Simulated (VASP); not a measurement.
The system is LaP.

```
La P
1.0
     0.00000    3.31641    3.31641
     3.31641    0.00000    3.31641
     3.31641    3.31641    0.00000
La P
1 1
Cartesian
  0.0000 0.0000 0.0000
  1.6582 1.6582 1.6582
```

The cell was built by a generator and needn't be a form met in nature.

Base run:

```yaml
Program: VASP 6.6.1
Functional: HSE06
Potentials_or_basis: VASP PAW PBE potentials, release 64 (La, P)
Cutoff: 520 eV
k_mesh: 4 × 4 × 4
Occupations: gaussian, width 0.01 eV
Spin: no spin polarisation
```

Its results: band gap on the k mesh 2.11 eV, direct; pressure -0.4 GPa.

Question: The run is repeated on the same cell with these changes: functional from HSE06 to r2SCAN. What comes out?

Answer: Band gap on the k mesh 1.74 eV, direct; pressure -0.2 GPa.

HSE06 gives the wider gap, since exact exchange removes part of the self-interaction.

Caveats: the PAW data sets were made with another functional, which shifts forces and pressure a little; spin-orbit coupling is left out, which moves the levels of the heavy elements.

A k mesh can miss the band edges.

Wall times with 2 atoms in the input: r2SCAN single point, 30 s; HSE06 single point, 4.9 min. They ran on one MPI rank of Intel Xeon 6975P-C (Granite Rapids). Launch command: `mpirun -np 1 vasp_std > vasp.out`. Each time covers all that its run computed. The hosts were shared with other jobs.
